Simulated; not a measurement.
Cu Kα1 powder pattern (kinematic, no thermal factors).
```tsv
2θ (°)	relative intensity
14.29	100
25.39	54
29.25	6
38.77	31
43.82	1
44.75	10
47.21	1
51.32	19
52.15	17
54.09	10
54.36	10
64.42	8
71.10	3
76.91	1
78.46	5
82.54	1
87.40	6
89.60	2
```

The pattern is computed from a structure relaxed with DFT PBE, scalar-relativistic, plane waves, PAW. No spin polarisation. Its elements are Be, F.

Problem. Give the structure.

Solution. Be₃F₂.
Space group P6/mmm (No. 191). a = 4.047 Å, b = 4.047 Å, c = 6.193 Å, α = 90.00°, β = 90.00°, γ = 120.00°
| atom | site | symmetry | x | y | z |
| --- | --- | --- | --- | --- | --- |
| Be | 3f | mmm | 0.5000 | 0.0000 | 0.0000 |
| F | 2e | 6mm | 0.0000 | 0.0000 | 0.1859 |

A pattern alone doesn't exclude other cells with like lines; this is the one computed.

Another cell of Be3F2 relaxed alike, in R-3m, lies 0.76 eV/atom lower, so this cell isn't the stable form at this level.

The structure comes from a generated guess; another structure or a mixture of phases may lie lower. No dispersion correction is applied, so the spacing between layers, chains or molecules is poorly fixed.

Wall time of the runs with 5 atoms in the input, where recorded: PBE cell relaxation (2 runs), 11 to 78 s each; PBE single point, 79 s. They ran on one thread of Arm Neoverse V2. Each time covers all that its run computed. The hosts were shared with other jobs. The program was a development build.
